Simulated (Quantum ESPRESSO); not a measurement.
# BN, zinc blende or diamond type, strained in the (001) plane, stepped through biaxial strain in the plane, part 2 of 6

Aim: how the results for BN, zinc blende or diamond type, strained in the (001) plane change with biaxial strain in the plane.

Quantum ESPRESSO 7.5; plane-wave DFT, PBE, GBRV ultrasoft pseudopotentials.

So far. Step 2 (Variable-cell relaxation of the reference):  The last row is no step: it is a fresh SCF in the final cell with a new plane-wave basis, +0 meV from the row before.

**3. Relaxing cell and ions, -4 %**

What the set-up leaves free in this member is relaxed.

Input file m0.relax.in:

```
&control
  prefix = 'm0.relax'
  outdir = './out'
  pseudo_dir = './pseudo'
  nstep = 40
  forc_conv_thr = 0.001
  calculation = 'vc-relax'
/
&system
  ibrav = 0
  nat = 4
  ntyp = 2
  ecutwfc = 50
  ecutrho = 250
  occupations = 'fixed'
/
&electrons
  conv_thr = 1e-10
  mixing_beta = 0.6
  electron_maxstep = 120
/
&ions
/
&cell
  cell_dofree = 'z'
  press_conv_thr = 0.3
/
ATOMIC_SPECIES
  B   10.8100  b_pbe_v1.4.uspp.F.UPF
  N   14.0070  n_pbe_v1.2.uspp.F.UPF
CELL_PARAMETERS angstrom
  2.45984787072000 0.00000000000000 0.00000000000000
  0.00000000000000 2.45984787072000 0.00000000000000
  0.00000000000000 0.00000000000000 3.62359771600000
ATOMIC_POSITIONS crystal
  B   0.000000000000 0.000000000000 0.000000000000
  N   0.500000000000 0.000000000000 0.249999176900
  B   0.500000000000 0.500000000000 0.500000000000
  N   0.000000000000 0.500000000000 0.750000823100
K_POINTS automatic
  8 8 6 0 0 0
```

Launch:

```console
$ OMP_NUM_THREADS=1 mpirun -n 4 pw.x -nk 4 -in m0.relax.in > m0.relax.out
```

Log:

```text
[banner, memory and clock lines left out]
Program PWSCF v.7.5 starts
[citation notice left out]

[...]
Message from routine setup:
[...]
bravais-lattice index     =            0
     lattice parameter (alat)  =       4.6484  a.u.
     unit-cell volume          =     147.9630 (a.u.)^3
     number of atoms/cell      =            4
     number of atomic types    =            2
     number of electrons       =        16.00
     number of Kohn-Sham states=            8
     kinetic-energy cutoff     =      50.0000  Ry
     charge density cutoff     =     250.0000  Ry
     scf convergence threshold =      1.0E-10
     mixing beta               =       0.6000
     number of iterations used =            8  plain     mixing
     energy convergence thresh.=      1.0E-04
     force convergence thresh. =      1.0E-03
     press convergence thresh. =      3.0E-01
     Exchange-correlation= SLA  PW   PBE  PBE
                           (   1   4   3   4   0   0   0)
     nstep                     =           40

[...]
PseudoPot. # 1 for B  read from file:
     ./pseudo/b_pbe_v1.4.uspp.F.UPF
     Pseudo is Ultrasoft + core correction, Zval =  3.0
     Generated by new atomic code, or converted to UPF format
     Using radial grid of  781 points,  4 beta functions with:
                l(1) =   0
                l(2) =   0
                l(3) =   1
                l(4) =   1
     Q(r) pseudized with  8 coefficients,  rinner =    1.100   1.100   1.100

     PseudoPot. # 2 for N  read from file:
     ./pseudo/n_pbe_v1.2.uspp.F.UPF
     Pseudo is Ultrasoft + core correction, Zval =  5.0
     Generated by new atomic code, or converted to UPF format
     Using radial grid of  729 points,  4 beta functions with:
                l(1) =   0
                l(2) =   0
                l(3) =   1
                l(4) =   1
     Q(r) pseudized with  8 coefficients,  rinner =    0.900   0.900   0.900

     atomic species   valence    mass     pseudopotential
     B                 3.00    10.81000     B ( 1.00)
     N                 5.00    14.00700     N ( 1.00)

      8 Sym. Ops. (no inversion) found

[...]
number of k points=    60
[...]
Dense  grid:     9871 G-vectors     FFT dimensions: (  24,  24,  36)

     Smooth grid:     7091 G-vectors     FFT dimensions: (  24,  24,  32)

     Initial potential from superposition of free atoms

     starting charge      15.9994, renormalised to      16.0000
     Starting wfcs are   16 randomized atomic wfcs

     per-process dynamical memory:    13.7 Mb

     Self-consistent Calculation

     iteration #  1     ecut=    50.00 Ry     beta= 0.60
     Davidson diagonalization with overlap
     ethr =  1.00E-02,  avg # of iterations =  2.0

     total energy              =     -53.28629218 Ry
     estimated scf accuracy    <       0.47493901 Ry

     iteration #  2     ecut=    50.00 Ry     beta= 0.60
[...]
total energy              =     -53.40063711 Ry
     estimated scf accuracy    <       0.04977657 Ry

     iteration #  3     ecut=    50.00 Ry     beta= 0.60
[...]
total energy              =     -53.40037770 Ry
     estimated scf accuracy    <       0.00706021 Ry

     iteration #  4     ecut=    50.00 Ry     beta= 0.60
[...]
total energy              =     -53.40135777 Ry
     estimated scf accuracy    <       0.00558704 Ry

     iteration #  5     ecut=    50.00 Ry     beta= 0.60
[...]
total energy              =     -53.40272490 Ry
     estimated scf accuracy    <       0.00004812 Ry

     iteration #  6     ecut=    50.00 Ry     beta= 0.60
[...]
total energy              =     -53.40270624 Ry
     estimated scf accuracy    <       0.00037737 Ry

[...]
iteration # 12     ecut=    50.00 Ry     beta= 0.60
[...]
total energy              =     -53.40270078 Ry
     estimated scf accuracy    <       0.00000001 Ry

     iteration # 13     ecut=    50.00 Ry     beta= 0.60
[...]
total energy              =     -53.40270078 Ry
     estimated scf accuracy    <          1.2E-09 Ry

     iteration # 14     ecut=    50.00 Ry     beta= 0.60
[...]
total energy              =     -53.40270078 Ry
     estimated scf accuracy    <          2.4E-10 Ry

     iteration # 15     ecut=    50.00 Ry     beta= 0.60
[...]
End of self-consistent calculation

          k = 0.0000 0.0000 0.0000 (   879 PWs)   bands (ev):

    -8.6912  -2.9839   2.5742   7.5140   7.5140  12.0937  12.5481  12.5481

          k = 0.0000 0.0000 0.1131 (   887 PWs)   bands (ev):

    -8.4660  -3.7992   3.5989   7.7388   7.7388  11.5014  11.9740  11.9740

[...]
highest occupied level (ev):    12.5481

!    total energy              =     -53.40270078 Ry
     estimated scf accuracy    <          7.5E-12 Ry

     The total energy is the sum of the following terms:
     one-electron contribution =      11.01671465 Ry
     hartree contribution      =       6.93286504 Ry
     xc contribution           =     -17.33461976 Ry
     ewald contribution        =     -54.01766071 Ry

     convergence has been achieved in  15 iterations

     Forces acting on atoms (cartesian axes, Ry/au):

     atom    1 type  1   force =     0.00000000    0.00000000    0.00000000
     atom    2 type  2   force =     0.00000000    0.00000000    0.00000694
     atom    3 type  1   force =     0.00000000    0.00000000    0.00000000
     atom    4 type  2   force =     0.00000000    0.00000000   -0.00000694

     Total force =     0.000010     Total SCF correction =     0.000000

     Computing stress (Cartesian axis) and pressure

          total   stress  (Ry/bohr**3)                   (kbar)     P=      351.90
   0.00303973   0.00000000   0.00000000          447.16        0.00        0.00
   0.00000000   0.00303973   0.00000000            0.00      447.16        0.00
   0.00000000   0.00000000   0.00109696            0.00        0.00      161.37

     BFGS Geometry Optimization
     Energy error            =      4.4E-03 Ry
     Gradient error          =      6.9E-06 Ry/Bohr
     Cell gradient error     =      1.6E+02 kbar

     number of scf cycles    =   1
     number of bfgs steps    =   0

     enthalpy           new  =     -53.4027007850 Ry

     new trust radius        =       0.0667171860 bohr
     new conv_thr            =            1.0E-10 Ry

     new unit-cell volume =    152.02072 a.u.^3 (    22.52715 Ang^3 )
     density =      3.65866 g/cm^3

CELL_PARAMETERS (angstrom)
   2.459847871   0.000000000   0.000000000
   0.000000000   2.459847871   0.000000000
   0.000000000   0.000000000   3.722971348

ATOMIC_POSITIONS (crystal)
B                0.0000000000        0.0000000000        0.0000000000
N                0.5000000000        0.0000000000        0.2500001906
B                0.5000000000        0.5000000000        0.5000000000
N                0.0000000000        0.5000000000        0.7499998094

[...]
NEW-OLD atomic charge density approx. for the potential
     New effective cutoffs (rho, wfc):  249.27   49.99

     per-process dynamical memory:    14.8 Mb

[...]
!    total energy              =     -53.40356149 Ry
[...]
Total force =     0.000002     Total SCF correction =     0.000000
[...]
number of bfgs steps    =   1
[...]
new trust radius        =       0.0245613264 bohr
[...]
!    total energy              =     -53.40406838 Ry
[...]
Total force =     0.000001     Total SCF correction =     0.000000
[...]
number of bfgs steps    =   2
[...]
new trust radius        =       0.0005336074 bohr
[...]
!    total energy              =     -53.40406860 Ry
[...]
Total force =     0.000000     Total SCF correction =     0.000000
[...]
Self-consistent Calculation

     iteration #  1     ecut=    50.00 Ry     beta= 0.60
     Davidson diagonalization with overlap
     ethr =  1.00E-06,  avg # of iterations =  7.1

     total energy              =     -53.29581615 Ry
     estimated scf accuracy    <       0.45905250 Ry

[...]
iteration # 18     ecut=    50.00 Ry     beta= 0.60
[...]
End of self-consistent calculation

          k = 0.0000 0.0000 0.0000 (   919 PWs)   bands (ev):

    -8.7714  -3.2982   2.2510   7.4842   7.4842  11.6796  12.3323  12.3323

          k = 0.0000 0.0000 0.1113 (   900 PWs)   bands (ev):

    -8.5542  -4.0716   3.2402   7.7009   7.7009  11.0862  11.7806  11.7806

[...]
highest occupied level (ev):    12.3323

!    total energy              =     -53.40411991 Ry
     estimated scf accuracy    <          1.3E-15 Ry

     The total energy is the sum of the following terms:
     one-electron contribution =      10.61484688 Ry
     hartree contribution      =       6.98867038 Ry
     xc contribution           =     -17.28017788 Ry
     ewald contribution        =     -53.72745929 Ry

     convergence has been achieved in  18 iterations

     Forces acting on atoms (cartesian axes, Ry/au):

     atom    1 type  1   force =     0.00000000    0.00000000    0.00000000
     atom    2 type  2   force =     0.00000000    0.00000000    0.00000007
     atom    3 type  1   force =     0.00000000    0.00000000    0.00000000
     atom    4 type  2   force =     0.00000000    0.00000000   -0.00000007

     Total force =     0.000000     Total SCF correction =     0.000000

     Computing stress (Cartesian axis) and pressure

          total   stress  (Ry/bohr**3)                   (kbar)     P=      270.72
   0.00276131   0.00000000   0.00000000          406.20        0.00        0.00
   0.00000000   0.00276131   0.00000000            0.00      406.20        0.00
   0.00000000   0.00000000  -0.00000173            0.00        0.00       -0.25

[...]
```

Elapsed: 9.9 s, on 4 MPI ranks of Arm Neoverse V2, shared host; peak memory 0.24 GiB.

The steps of the relaxation:

```
step  energy less that of the first step (eV)  largest force (eV/Å)  volume (Å³)
   1                                   0.0000                0.0002        21.93
   2                                  -0.0117                0.0000        22.53
   3                                  -0.0186                0.0000        22.30
   4                                  -0.0186                0.0000        22.30
   5                                  -0.0193                0.0000        22.30
```

```csv
"conventional cell, symmetrised",before,after,change
a (Å),2.460,2.460,+0.0 %
b (Å),2.460,2.460,+0.0 %
c (Å),3.624,3.685,+1.7 %
volume (Å³/atom),5.48,5.57,+1.7 %
```

The relaxed structure:

```xyz
4
Lattice="2.4598 0.0000 0.0000 0.0000 2.4598 0.0000 0.0000 0.0000 3.6851" Properties=species:S:1:pos:R:3 pbc="T T T"
B     0.0000    0.0000    0.0000
N     1.2299    0.0000    0.9213
B     1.2299    1.2299    1.8425
N     0.0000    1.2299    2.7638
```

 The last row is no step: it is a fresh SCF in the final cell with a new plane-wave basis, -1 meV from the row before.

Read from the output:

| Quantity | Value |
| --- | --- |
| free energy | -726.6001 eV |
| valence top, on the run's zero | 12.33 eV |

**4. Self-consistent run, -4 %**

The self-consistent run of this member.

Input file m0.scf.in:

```
&control
  prefix = 'm0.scf'
  outdir = './out'
  pseudo_dir = './pseudo'
  calculation = 'scf'
  tprnfor = .true.
/
&system
  ibrav = 0
  nat = 4
  ntyp = 2
  ecutwfc = 40
  ecutrho = 200
  occupations = 'fixed'
  nbnd = 12
/
&electrons
  conv_thr = 1e-09
  mixing_beta = 0.6
  electron_maxstep = 120
/
ATOMIC_SPECIES
  B   10.8100  b_pbe_v1.4.uspp.F.UPF
  N   14.0070  n_pbe_v1.2.uspp.F.UPF
CELL_PARAMETERS angstrom
  2.45984787100000 0.00000000000000 0.00000000000000
  0.00000000000000 2.45984787100000 0.00000000000000
  0.00000000000000 0.00000000000000 3.68508800900000
ATOMIC_POSITIONS crystal
  B   0.000000000000 0.000000000000 0.000000000000
  N   0.500000000000 0.000000000000 0.249999991100
  B   0.500000000000 0.500000000000 0.500000000000
  N   0.000000000000 0.500000000000 0.750000008900
K_POINTS automatic
  8 8 6 0 0 0
```

Launch:

```console
$ OMP_NUM_THREADS=1 mpirun -n 4 pw.x -nk 4 -in m0.scf.in > m0.scf.out
```

Log:

```text
[banner, memory and clock lines left out]
Program PWSCF v.7.5 starts
[citation notice left out]

[...]
Message from routine setup:
[...]
bravais-lattice index     =            0
     lattice parameter (alat)  =       4.6484  a.u.
     unit-cell volume          =     150.4738 (a.u.)^3
     number of atoms/cell      =            4
     number of atomic types    =            2
     number of electrons       =        16.00
     number of Kohn-Sham states=           12
     kinetic-energy cutoff     =      40.0000  Ry
     charge density cutoff     =     200.0000  Ry
     scf convergence threshold =      1.0E-09
     mixing beta               =       0.6000
     number of iterations used =            8  plain     mixing
     Exchange-correlation= SLA  PW   PBE  PBE
                           (   1   4   3   4   0   0   0)

[...]
PseudoPot. # 1 for B  read from file:
     ./pseudo/b_pbe_v1.4.uspp.F.UPF
     Pseudo is Ultrasoft + core correction, Zval =  3.0
     Generated by new atomic code, or converted to UPF format
     Using radial grid of  781 points,  4 beta functions with:
                l(1) =   0
                l(2) =   0
                l(3) =   1
                l(4) =   1
     Q(r) pseudized with  8 coefficients,  rinner =    1.100   1.100   1.100

     PseudoPot. # 2 for N  read from file:
     ./pseudo/n_pbe_v1.2.uspp.F.UPF
     Pseudo is Ultrasoft + core correction, Zval =  5.0
     Generated by new atomic code, or converted to UPF format
     Using radial grid of  729 points,  4 beta functions with:
                l(1) =   0
                l(2) =   0
                l(3) =   1
                l(4) =   1
     Q(r) pseudized with  8 coefficients,  rinner =    0.900   0.900   0.900

     atomic species   valence    mass     pseudopotential
     B                 3.00    10.81000     B ( 1.00)
     N                 5.00    14.00700     N ( 1.00)

      8 Sym. Ops. (no inversion) found

[...]
number of k points=    60
[...]
Dense  grid:     7211 G-vectors     FFT dimensions: (  24,  24,  32)

     Smooth grid:     5137 G-vectors     FFT dimensions: (  20,  20,  30)

     Initial potential from superposition of free atoms

     starting charge      15.9994, renormalised to      16.0000
     Starting wfcs are   16 randomized atomic wfcs

     per-process dynamical memory:    11.2 Mb

     Self-consistent Calculation

     iteration #  1     ecut=    40.00 Ry     beta= 0.60
     Davidson diagonalization with overlap
     ethr =  1.00E-02,  avg # of iterations =  2.9

     total energy              =     -53.29175778 Ry
     estimated scf accuracy    <       0.46130869 Ry

     iteration #  2     ecut=    40.00 Ry     beta= 0.60
[...]
total energy              =     -53.39396593 Ry
     estimated scf accuracy    <       0.07040132 Ry

     iteration #  3     ecut=    40.00 Ry     beta= 0.60
[...]
total energy              =     -53.40312324 Ry
     estimated scf accuracy    <       0.00385514 Ry

     iteration #  4     ecut=    40.00 Ry     beta= 0.60
[...]
total energy              =     -53.40349233 Ry
     estimated scf accuracy    <       0.00047521 Ry

     iteration #  5     ecut=    40.00 Ry     beta= 0.60
[...]
total energy              =     -53.40360885 Ry
     estimated scf accuracy    <       0.00018684 Ry

     iteration #  6     ecut=    40.00 Ry     beta= 0.60
[...]
total energy              =     -53.40364477 Ry
     estimated scf accuracy    <       0.00000008 Ry

     iteration #  7     ecut=    40.00 Ry     beta= 0.60
[...]
total energy              =     -53.40364507 Ry
     estimated scf accuracy    <       0.00000066 Ry

     iteration #  8     ecut=    40.00 Ry     beta= 0.60
[...]
total energy              =     -53.40364513 Ry
     estimated scf accuracy    <       0.00000003 Ry

     iteration #  9     ecut=    40.00 Ry     beta= 0.60
[...]
End of self-consistent calculation

          k = 0.0000 0.0000 0.0000 (   667 PWs)   bands (ev):

    -8.7712  -3.2982   2.2515   7.4848   7.4848  11.6806  12.3332  12.3332
    17.3930  21.1051  21.1051  21.5234

          k = 0.0000 0.0000 0.1113 (   650 PWs)   bands (ev):

    -8.5541  -4.0714   3.2407   7.7015   7.7015  11.0869  11.7814  11.7814
    17.7000  21.2217  21.8924  21.8924

[...]
highest occupied, lowest unoccupied level (ev):    12.3332   16.3195

!    total energy              =     -53.40364514 Ry
     estimated scf accuracy    <          1.2E-10 Ry

     The total energy is the sum of the following terms:
     one-electron contribution =      10.61561342 Ry
     hartree contribution      =       6.98843493 Ry
     xc contribution           =     -17.28023417 Ry
     ewald contribution        =     -53.72745931 Ry

     convergence has been achieved in   9 iterations

     Forces acting on atoms (cartesian axes, Ry/au):

     atom    1 type  1   force =     0.00000000    0.00000000    0.00000000
     atom    2 type  2   force =     0.00000000    0.00000000    0.00000002
     atom    3 type  1   force =     0.00000000    0.00000000    0.00000000
     atom    4 type  2   force =     0.00000000    0.00000000   -0.00000002

     Total force =     0.000000     Total SCF correction =     0.000000
     SCF correction compared to forces is large: reduce conv_thr to get better values

[...]
```

It took 1.8 s on 4 MPI ranks; peak memory 0.09 GiB; 7 s of CPU time.

Read from the output:

```
free energy                          : -726.5936 eV
conduction bottom, on the run's zero : 16.32 eV
gap by band count                    : 3.986 eV
```

(Part 2 of 6 ends here.)

[Logs are printed without paths, hosts, clocks, repeated set-up lines and the standing remarks that a program may print on its own settings, such as how far it seeks lower states.]

[Hosts, paths, dates, database ids (printed as entryN), source tags and the programs' standing remarks are cut or masked in the printed files.]

[Maps of the electrostatic potential energy from the unnamed code leave out the sawtooth potential of an applied field or a dipole correction, so their vacuum need not be flat; planar profiles and work functions include it.]
